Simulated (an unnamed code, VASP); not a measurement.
Mg3H: VASP beside the unnamed code

```
Mg H
1.0
     5.65693    0.00000    0.00000
    -2.82847    4.89905    0.00000
     0.00000    0.00000    4.54056
Mg H
6 2
Direct
  0.83300 0.66600 0.25000
  0.16700 0.83300 0.75000
  0.33400 0.16700 0.25000
  0.16700 0.33400 0.75000
  0.83300 0.16700 0.25000
  0.66600 0.83300 0.75000
  0.33333 0.66667 0.25000
  0.66667 0.33333 0.75000
```

Alike in both runs: task relaxation of cell and atoms; functional PBE; k mesh 6 × 6 × 4; occupations gaussian, width 0.1 eV; no spin polarisation.

```csv
,VASP,unnamed code
version,VASP 6.6.1,unnamed code
potentials or method,"VASP PAW PBE potentials, release 64 (Mg, H)","scalar-relativistic, plane waves, PAW"
plane-wave cutoff (eV),600,420
valence electrons in the cell,14,62
```

The unnamed code gave:

- gap on the k mesh at the Fermi level, each at its own relaxed structure (eV): none
- relaxed volume (Å³/atom): 19.78
- relaxed cell length with the largest relative difference (Å): 5.255
- energy change over the relaxation (meV/atom): -145

Problem. Estimate VASP's values.

Solution. gap on the k mesh at the Fermi level, each at its own relaxed structure (eV): none; relaxed volume (Å³/atom): 19.83; relaxed cell length with the largest relative difference (Å): 5.270; energy change over the relaxation (meV/atom): -143.

A gap of «none» marks a metal or a gap that the smearing closes. The two sets of potentials don't hold the same shells in valence.

Caveats: the volume moved by over 15 % (VASP).

Run times:

- unnamed code: 23 s of wall time on 1 thread of an Intel Xeon Platinum 8488C (Sapphire Rapids), started by `dft run input.yaml --threads 1 --pin off --max-ram 2560MiB --backend cpu --events-out ev --progress --plain --runs-dir out`.

Each time is that of a single run on a host shared with other jobs, which can slow it. The unnamed code's time covers its whole relaxation, of 6 steps. The unnamed code was a development build.
